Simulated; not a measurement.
All numbers below come from DFT PBE, scalar-relativistic, plane waves, PAW. Several structures of Li4Si were relaxed, and the powder pattern of one of them was computed from 10° to 70° in 2θ (λ = 1.5406 Å; lines under 1 % are left out).

Cu Kα1 powder pattern (kinematic, no thermal factors).
| 2θ (°) | relative intensity |
| --- | --- |
| 20.23 | 62 |
| 24.02 | 100 |
| 26.77 | 61 |
| 35.85 | 28 |
| 40.46 | 95 |
| 41.13 | 9 |
| 41.51 | 85 |
| 45.64 | 36 |
| 47.60 | 14 |
| 49.18 | 10 |
| 54.25 | 5 |
| 55.15 | 7 |
| 59.07 | 18 |
| 59.36 | 29 |
| 61.22 | 9 |
| 63.60 | 2 |
| 64.21 | 11 |
| 65.51 | 9 |
| 69.81 | 2 |

Task: Which structure gives it?
A.

```cif
data_structure
_symmetry_space_group_name_H-M 'Pm-3m'
_symmetry_Int_Tables_number 221
_cell_length_a 4.8352
_cell_length_b 4.8352
_cell_length_c 4.8352
_cell_angle_alpha 90.000
_cell_angle_beta 90.000
_cell_angle_gamma 90.000
_cell_volume 113.04
loop_
_atom_site_label
_atom_site_type_symbol
_atom_site_symmetry_multiplicity
_atom_site_Wyckoff_symbol
_atom_site_fract_x
_atom_site_fract_y
_atom_site_fract_z
_atom_site_occupancy
Li1 Li 3 c 0.00000 0.50000 0.50000 1
Li2 Li 1 a 0.00000 0.00000 0.00000 1
Si1 Si 1 b 0.50000 0.50000 0.50000 1
```

B.

```cif
data_structure
_symmetry_space_group_name_H-M 'I4/m'
_symmetry_Int_Tables_number 87
_cell_length_a 5.9621
_cell_length_b 5.9621
_cell_length_c 4.2915
_cell_angle_alpha 90.000
_cell_angle_beta 90.000
_cell_angle_gamma 90.000
_cell_volume 152.55
loop_
_atom_site_label
_atom_site_type_symbol
_atom_site_symmetry_multiplicity
_atom_site_Wyckoff_symbol
_atom_site_fract_x
_atom_site_fract_y
_atom_site_fract_z
_atom_site_occupancy
Li1 Li 8 h 0.22083 0.38532 0.00000 1
Si1 Si 2 a 0.00000 0.00000 0.00000 1
```

C.

```cif
data_structure
_symmetry_space_group_name_H-M 'Pmmn:1'
_symmetry_Int_Tables_number 59
_cell_length_a 4.5213
_cell_length_b 8.1301
_cell_length_c 5.0900
_cell_angle_alpha 90.000
_cell_angle_beta 90.000
_cell_angle_gamma 90.000
_cell_volume 187.10
loop_
_atom_site_label
_atom_site_type_symbol
_atom_site_symmetry_multiplicity
_atom_site_Wyckoff_symbol
_atom_site_fract_x
_atom_site_fract_y
_atom_site_fract_z
_atom_site_occupancy
Li1 Li 4 e 0.50000 0.31313 0.13969 1
Li2 Li 2 b 0.50000 0.00000 0.55386 1
Li3 Li 2 a 0.00000 0.00000 0.26644 1
Si1 Si 2 b 0.50000 0.00000 0.04286 1
```

D.

```cif
data_structure
_symmetry_space_group_name_H-M 'R-3m:H'
_symmetry_Int_Tables_number 166
_cell_length_a 4.4550
_cell_length_b 4.4550
_cell_length_c 13.1558
_cell_angle_alpha 90.000
_cell_angle_beta 90.000
_cell_angle_gamma 120.000
_cell_volume 226.12
loop_
_atom_site_label
_atom_site_type_symbol
_atom_site_symmetry_multiplicity
_atom_site_Wyckoff_symbol
_atom_site_fract_x
_atom_site_fract_y
_atom_site_fract_z
_atom_site_occupancy
Li1 Li 6 c 0.00000 0.00000 0.88675 1
Li2 Li 6 c 0.00000 0.00000 0.70129 1
Si1 Si 3 b 0.66667 0.33333 0.83333 1
```

Result: D. Its strongest line, at 2θ = 24.02°, has d = λ/(2 sin θ) = 3.702 Å and is the (1 0 1) reflection of the conventional R-3m cell with a = 4.455 Å, c = 13.156 Å. The others have their strongest lines at 18.3° (A); 39.8° (B); 17.4° (C).

The cells needn't be stable.
